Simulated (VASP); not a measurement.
# MoS2 in VASP: notebook

The runs below take MoS2 through relaxation of the atoms, single point, with LDA, PBE.

Program: VASP 6.6.1. These are calculated values, not measurements. Logs are shortened: lines on timing, memory, paths and dates and some standing lists are left out, and cuts for length are marked.

### Step 1. The slab as given

The cell holds a slab with vacuum, 3 atoms: a = 3.192 Å, b = 3.160 Å, c = 20.000 Å, α = 90.00°, β = 90.00°, γ = 120.33°.

### Step 2. Relaxation of the atoms, LDA

INCAR reads:

```
SYSTEM = MoS2
PREC = Accurate ; ENCUT = 520
EDIFF = 1E-6 ; ISMEAR = -1
SIGMA = 0.05 ; LREAL = .FALSE.
LASPH = .TRUE. ; NELM = 100
ALGO = Normal ; ISIF = 2
LWAVE = .FALSE. ; LCHARG = .FALSE.
GGA = CA ; IBRION = 2
NSW = 40 ; EDIFFG = -0.005
KPAR = 4
```

KPOINTS reads:

```
regular mesh
0
G
  12 12 1
  0 0 0
```

POSCAR reads:

```
MoS2
1.0
    3.1916000000      0.0000000000      0.0000000000
   -1.5958000000      2.7273356990      0.0000000000
    0.0000000000      0.0000000000     20.0000000000
Mo S
1 2
Direct
    0.3333333333      0.6666666667      0.5000000000
    0.6666666667      0.3333333333      0.5782500000
    0.6666666667      0.3333333333      0.4217500000
```

Potentials or basis: VASP PAW LDA potentials, release 64 (Mo_sv, S).

Command:

```console
> cat potpaw_LDA.64/Mo_sv/POTCAR potpaw_LDA.64/S/POTCAR > POTCAR
> mpirun -np 4 vasp_std > vasp.out
```

OUTCAR:

```text
SYSTEM = MoS2
   PREC = Accurate
   ENCUT = 520
   EDIFF = 1E-6
   ISMEAR = -1
   LREAL = .FALSE.
   LASPH = .TRUE.
   NELM = 100
   ISIF = 2
   GGA = CA
   IBRION = 2
   NSW = 40
   EDIFFG = -0.005

 ion  position               nearest neighbor table
   1  0.333  0.667  0.500-   2 2.40   3 2.40   2 2.41   3 2.41   2 2.41   3 2.41
   2  0.667  0.333  0.578-   1 2.40   1 2.41   1 2.41
   3  0.667  0.333  0.422-   1 2.40   1 2.41   1 2.41

  Warning from LATTYP: Monoclinic adjustment (A1->A3, A2->A1, A3->A2)!
  LATTYP: Found a base centered orthorhombic cell.
 ALAT       =     3.1916000000
 B/A-ratio  =     1.7090711236
 C/A-ratio  =     6.2664494298

  Lattice vectors:

 A1 = (   1.5958000000,  -2.7273356990,   0.0000000000)
 A2 = (   1.5958000000,   2.7273356990,   0.0000000000)
 A3 = (   0.0000000000,   0.0000000000,  20.0000000000)

Analysis of symmetry for initial positions (statically):
=====================================================================
 Subroutine PRICEL returns:
 Original cell was already a primitive cell.

 Routine SETGRP: Setting up the symmetry group for a
 base centered orthorhombic supercell.

 Subroutine GETGRP returns: Found  4 space group operations
 (whereof  4 operations were pure point group operations)
 out of a pool of  8 trial point group operations.

The static configuration has the point symmetry C_2v.

Analysis of symmetry for dynamics (positions and initial velocities):
=====================================================================
 Subroutine PRICEL returns:
 Original cell was already a primitive cell.

 Routine SETGRP: Setting up the symmetry group for a
 base centered orthorhombic supercell.

 Subroutine GETGRP returns: Found  4 space group operations
 (whereof  4 operations were pure point group operations)
 out of a pool of  8 trial point group operations.

The dynamic configuration has the point symmetry C_2v.

 Subroutine INISYM returns: Found  4 space group operations
 (whereof  4 operations are pure point group operations),
 and found     1 'primitive' translations

----------------------------------------------------------------------------------------

                                     Primitive cell

  volume of cell :     174.0913

  direct lattice vectors                    reciprocal lattice vectors
     3.191600000  0.000000000  0.000000000     0.313322471  0.183329100  0.000000000
    -1.595800000  2.727335699  0.000000000     0.000000000  0.366658201  0.000000000
     0.000000000  0.000000000 20.000000000     0.000000000  0.000000000  0.050000000

  length of vectors
     3.191600000  3.159895197 20.000000000     0.363015881  0.366658201  0.050000000

  position of ions in fractional coordinates (direct lattice)
     0.333333333  0.666666667  0.500000000
     0.666666667  0.333333333  0.578250000
     0.666666667  0.333333333  0.421750000

  ion indices of the primitive-cell ions
   primitive index   ion index
                 1           1
                 2           2
                 3           3

----------------------------------------------------------------------------------------

 KPOINTS: regular mesh

Automatic generation of k-mesh.
 Grid dimensions read from file:
 generate k-points for:   12   12    1

 Generating k-lattice:

  Cartesian coordinates                     Fractional coordinates (reciprocal lattice)
     0.026110206  0.015277425  0.000000000     0.083333333  0.000000000  0.000000000
     0.000000000  0.030554850  0.000000000     0.000000000  0.083333333  0.000000000
     0.000000000  0.000000000  0.050000000     0.000000000  0.000000000  1.000000000

  Length of vectors
     0.030251323  0.030554850  0.050000000

  Shift w.r.t. Gamma in fractional coordinates (k-lattice)
     0.000000000  0.000000000  0.000000000

 Subroutine IBZKPT returns following result:
 ===========================================

 Found     43 irreducible k-points:

 Following reciprocal coordinates:
            Coordinates               Weight
  0.000000  0.000000  0.000000      1.000000
  0.083333 -0.000000  0.000000      4.000000
  0.166667  0.000000  0.000000      4.000000
  0.250000 -0.000000  0.000000      4.000000
  0.333333  0.000000  0.000000      4.000000
  0.416667 -0.000000  0.000000      4.000000
[... 16 lines left out ...]
  0.333333  0.166667  0.000000      4.000000
  0.416667  0.166667  0.000000      4.000000
 [... further k-points ...]
   k-points           NKPTS =     43   k-points in BZ     NKDIM =     43   number of bands    NBANDS=     17
   number of dos      NEDOS =    301   number of ions     NIONS =      3
   total plane-waves  NPLWV =  86400
   dimension x,y,z NGX =    24 NGY =   24 NGZ =  150
   dimension x,y,z NGXF=    48 NGYF=   48 NGZF=  300
   ions per type =               1   2
   NGX,Y,Z   is equivalent  to a cutoff of  12.50, 12.63, 12.47 a.u.
   NGXF,Y,Z  is equivalent  to a cutoff of  25.00, 25.25, 24.94 a.u.
 SYSTEM =  MoS2
   PREC   = accura    normal or accurate (medium, high low for compatibility)
   ISTART =      0    job   : 0-new  1-cont  2-samecut
   ICHARG =      2    charge: 1-file 2-atom 10-const
   ISPIN  =      1    spin polarized calculation?
   LNONCOLLINEAR =      F non collinear calculations
   LSORBIT =      F    spin-orbit coupling
   LASPH  =      T    aspherical Exc in radial PAW
   ENCUT  =  520.0 eV  38.22 Ry    6.18 a.u.   5.93  5.88 37.19*2*pi/ulx,y,z
   NELM   =    100;   NELMIN=  2; NELMDL= -5     # of ELM steps
   EDIFF  = 0.1E-05   stopping-criterion for ELM
   LREAL  =      F    real-space projection
   EDIFFG = -.5E-02   stopping-criterion for IOM
   NSW    =     40    number of steps for IOM
   IBRION =      2    ionic relax: 0-MD 1-quasi-New 2-CG
   NFREE  =      1    steps in history (QN), initial steepest desc. (CG)
   ISIF   =      2    stress and relaxation
   ISYM   =      2    0-nonsym 1-usesym 2-fastsym
   POTIM  = 0.5000    time-step for ionic-motion
   TEBEG  =    0.0;   TEEND  =   0.0 temperature during run
   PSTRESS=    0.0 pullay stress
   NELECT =      26.0000    total number of electrons
   NUPDOWN=      -1.0000    fix difference up-down
   EMIN   =  10.00;   EMAX   =-10.00  energy-range for DOS
   EFERMI =   0.00;   METHOD = LEGACY
   ISMEAR =    -1;   SIGMA  =   0.05  broadening in eV -4-tet -1-fermi 0-gaus
   EFERMI_NEDOS =   21; number of points for ismear=-14 and -15
   IALGO  =     38    algorithm
   IMIX   =      4    mixing-type and parameters
     AMIX     =   0.40;   BMIX     =  1.00
     AMIX_MAG =   1.60;   BMIX_MAG =  1.00
  volume/ion in A,a.u.               =      58.03       391.61
  Fermi-wavevector in a.u.,A,eV,Ry     =   0.868574  1.641367 10.264523  0.754421
  Thomas-Fermi vector in A             =   1.987272
   LORBIT       =      0    0 simple, 1 ext, 2 COOP (PROOUT), +10 PAW based schemes
   GGA     = CA    functional components
   LHFCALC =     F    Hartree Fock is set to
   AEXX    =    0.0000 exact exchange contribution
   IVDW    =     0    specifies the selected vdW correction
   LEPSILON=     F    determine dielectric tensor
   LRPA    =     F    only Hartree local field effects (RPA)
 conjugate gradient relaxation of ions
 non-spin polarized calculation
  energy-cutoff  :      520.00
  volume of cell :      174.09
 maximum number of plane-waves:      4726
   NGX = 11   NGY = 11   NGZ = 75

--------------------------------------- Ionic step        1  -------------------------------------------

 number of electron      26.0000001 magnetization

 Free energy of the ion-electron system (eV)
  ---------------------------------------------------
  ext. energy  EPLUGINS =         0.00000000
  ---------------------------------------------------
  free energy    TOTEN  =       -24.32587180 eV

  energy without entropy =      -24.32587180  energy(sigma->0) =      -24.32587180

------------------------ aborting loop because EDIFF is reached ----------------------------------------

  FORCE on cell =-STRESS in cart. coord.  units (eV):
  Direction    XX          YY          ZZ          XY          YZ          ZX
  --------------------------------------------------------------------------------------
  -------------------------------------------------------------------------------------
  Total       -2.4157956     -1.6413907     -1.7342669      0.0000000      0.0000000      0.0000000
  in kB      -22.2327773    -15.1058617    -15.9606095      0.0000000      0.0000000      0.0000000
  external PRESSURE =     -17.7664162 kB  Pullay stress =       0.0000000 kB
[... 133 lines left out ...]
  energy  without entropy=      -24.3419973021  energy(sigma->0) =      -24.34199731

--------------------------------------- Ionic step        5  -------------------------------------------

 number of electron      26.0000001 magnetization

 Free energy of the ion-electron system (eV)
  ---------------------------------------------------
  ext. energy  EPLUGINS =         0.00000000
  ---------------------------------------------------
  free energy    TOTEN  =       -24.34200643 eV

  energy without entropy =      -24.34200642  energy(sigma->0) =      -24.34200643

 E-fermi :  -1.3692     XC(G=0):  -3.8882

 val. band max:       -2.1656848996   @ k =   0.0000   0.0000   0.0000
 cond. band min:      -0.5970360167   @ k =   0.3333   0.3333   0.0000
 fundamental gap:      1.5686488829
 Fermi energy:        -1.3692369294

 k-point     1 :       0.0000    0.0000    0.0000
  band No.  band energies     occupation
      1     -62.6964      2.00000
      2     -37.0565      2.00000
      3     -36.8373      2.00000
      4     -36.8157      2.00000
      5     -16.3469      2.00000
      6     -14.9255      2.00000
[... 9 lines left out ...]
     16       0.8599      0.00000
     17       0.9789      0.00000
[... 443 lines left out ...]
      1     -62.6531      2.00000
      2     -37.1967      2.00000
      3     -36.9764      2.00000
      4     -36.9707      2.00000
      5     -14.2982      2.00000
      6     -14.1520      2.00000
[... 9 lines left out ...]
     16       1.3830      0.00000
     17       2.2874      0.00000

 [... further k-points ...]

------------------------ aborting loop because EDIFF is reached ----------------------------------------

  FORCE on cell =-STRESS in cart. coord.  units (eV):
  Direction    XX          YY          ZZ          XY          YZ          ZX
  --------------------------------------------------------------------------------------
  -------------------------------------------------------------------------------------
  Total       -1.8088196     -1.0958184     -0.0290489      0.0000000      0.0000000      0.0000000
  in kB      -16.6467244    -10.0849122     -0.2673397      0.0000000      0.0000000      0.0000000
  external PRESSURE =      -8.9996588 kB  Pullay stress =       0.0000000 kB
[... 18 lines left out ...]
  FREE ENERGIE OF THE ION-ELECTRON SYSTEM (eV)
  ---------------------------------------------------
  free  energy   TOTEN  =       -24.3420064342 eV

  energy  without entropy=      -24.3420064244  energy(sigma->0) =      -24.34200643

 reached required accuracy - stopping structural energy minimisation
```

Wall time 1.7 min (4 MPI ranks of Intel Xeon Platinum 8488C (Sapphire Rapids), shared host); peak memory 0.3 GiB.

Results:

```yaml
Free_energy: -24.3420 eV
Energy_gained_by_relaxing: 5.4 meV/atom
Ionic_steps: 5
Band_gap_on_the_k_mesh: 1.57 eV, indirect (least direct gap 1.68 eV)
```

The path:
```
step  energy change (eV)  largest force (eV/Å)  pressure (GPa)
   1              0.0000                0.5473           -1.78
   2             -0.0160                0.0512           -0.98
   3             -0.0161                0.0350           -0.92
   4             -0.0161                0.0192           -0.90
   5             -0.0161                0.0001           -0.90
```

Final structure:
```cif
data_structure
_symmetry_space_group_name_H-M 'P 1'
_symmetry_Int_Tables_number 1
_cell_length_a 3.1916
_cell_length_b 3.1599
_cell_length_c 20.0000
_cell_angle_alpha 90.000
_cell_angle_beta 90.000
_cell_angle_gamma 120.332
_cell_volume 174.09
loop_
_atom_site_label
_atom_site_type_symbol
_atom_site_fract_x
_atom_site_fract_y
_atom_site_fract_z
_atom_site_occupancy
Mo1 Mo 0.33280 0.66559 0.50000 1
S1 S 0.66694 0.33387 0.57681 1
S2 S 0.66694 0.33387 0.42319 1
```

As with any semilocal functional, this LDA gap is likely too small.

### Step 3. Single point, LDA, spin-orbit coupling, no magnetisation

INCAR reads:

```
ALGO = Normal
EDIFF = 1E-6
ENCUT = 520
GGA = CA
GGA_COMPAT = False
ISIF = 2
ISMEAR = -1
KPAR = 4
LASPH = True
LCHARG = False
LMAXMIX = 4
LNONCOLLINEAR = True
LORBIT = 11
LREAL = False
LSORBIT = True
LWAVE = False
MAGMOM = 0 0 0 0 0 0 0 0 0
NELM = 100
PREC = Accurate
SIGMA = 0.05
```

KPOINTS reads:

```
k-points
0
Gamma
  12 12 1
```

POSCAR reads:

```
MoS2                                    
1.0
    3.1916000000      0.0000000000      0.0000000000
   -1.5958000000      2.7273356990      0.0000000000
    0.0000000000      0.0000000000     20.0000000000
  Mo              S             
     1     2
Direct
     0.3327960915818757    0.6655921832637602    0.5000000000000000
     0.6669352875590636    0.3338705750181184    0.5768072309817057
     0.6669352875590636    0.3338705750181184    0.4231927690182944
```

Potentials or basis: VASP PAW LDA potentials, release 64 (Mo_sv, S).

Command:

```console
> cat potpaw_LDA.64/Mo_sv/POTCAR potpaw_LDA.64/S/POTCAR > POTCAR
> mpirun -np 4 vasp_ncl > vasp.out
```

It took 6.7 min on 4 MPI ranks of Intel Xeon Platinum 8488C (Sapphire Rapids), shared host; peak memory 0.95 GiB.

The run converged. Its results:

```yaml
Free_energy: -24.4443 eV
Valence_electrons_inside_the_program's_atomic_spheres: Mo 12.53; S 3.70
```

### Step 4. Relaxation of the atoms, PBE

INCAR reads:

```
SYSTEM = MoS2
PREC = Accurate
ENCUT = 520
EDIFF = 1E-7
ISMEAR = -1
SIGMA = 0.05
LREAL = .FALSE.
LASPH = .TRUE.
NELM = 100
ALGO = Fast
ISIF = 2
LWAVE = .FALSE.
LCHARG = .FALSE.
GGA = PE
IBRION = 2
NSW = 40
EDIFFG = -0.01
KPAR = 4
```

KPOINTS reads:

```
regular mesh
0
G
  12 12 1
  0 0 0
```

POSCAR reads:

```
MoS2
1.0
    3.1916000000      0.0000000000      0.0000000000
   -1.5958000000      2.7273356990      0.0000000000
    0.0000000000      0.0000000000     20.0000000000
Mo S
1 2
Direct
    0.3333333333      0.6666666667      0.5000000000
    0.6666666667      0.3333333333      0.5782500000
    0.6666666667      0.3333333333      0.4217500000
```

Potentials or basis: VASP PAW PBE potentials, release 64 (Mo_sv, S).

Command:

```console
> cat potpaw_PBE.64/Mo_sv/POTCAR potpaw_PBE.64/S/POTCAR > POTCAR
> mpirun -np 4 vasp_std > vasp.out
```

Wall time 75 s (4 MPI ranks of AMD EPYC 9R45 (Zen 5), shared host); peak memory 0.35 GiB.

The run converged. Its results:

```yaml
Free_energy: -21.8485 eV
Energy_gained_by_relaxing: 0.1 meV/atom
Ionic_steps: 5
Band_gap_on_the_k_mesh: 1.73 eV, direct
```

Step by step:
| step | energy change (eV) | largest force (eV/Å) | pressure (GPa) |
| --- | --- | --- | --- |
| 1 | 0.0000 | 0.0852 | 0.29 |
| 2 | -0.0002 | 0.0397 | 0.24 |
| 3 | -0.0002 | 0.0111 | 0.25 |
| 4 | -0.0002 | 0.0107 | 0.25 |
| 5 | -0.0002 | 0.0016 | 0.24 |

Final structure:
```
Mo S
1.0
     3.19160    0.00000    0.00000
    -1.59580    2.72734    0.00000
     0.00000    0.00000   20.00000
Mo S
1 2
Cartesian
  0.0000 1.8154 10.0000
  1.5958 0.9105 11.5667
  1.5958 0.9105 8.4333
```

Levels at points of the mesh, in eV from the valence-band top:
```tsv
k point	band 11	band 12	band 13	band 14	band 15	band 16
(0.00, 0.00, 0.00)	-1.51	-1.42	-0.04	2.76	2.83	2.98
(0.50, 0.00, 0.00)	-1.92	-0.89	-0.66	2.29	2.80	3.91
(0.00, 0.50, 0.00)	-1.88	-1.02	-0.59	2.31	2.82	3.87
```

As with any semilocal functional, this PBE gap is likely too small.

### Step 5. Overview

```csv
task,level,potentials or basis,spin,cell,gap on the mesh (eV)
relaxation of the atoms,LDA,"VASP PAW LDA potentials, release 64 (Mo_sv, S)",off,atoms relaxed,1.57
single point,LDA,"VASP PAW LDA potentials, release 64 (Mo_sv, S)","SOC, no magnetisation",as given,-
relaxation of the atoms,PBE,"VASP PAW PBE potentials, release 64 (Mo_sv, S)",off,atoms relaxed,1.73
```

Alike in all rows: k mesh 12 × 12 × 1; cutoff (eV) 520; smearing fermi-dirac 0.05 eV.

Total energies depend on the potentials used, so only differences within one code and one set of settings carry meaning.
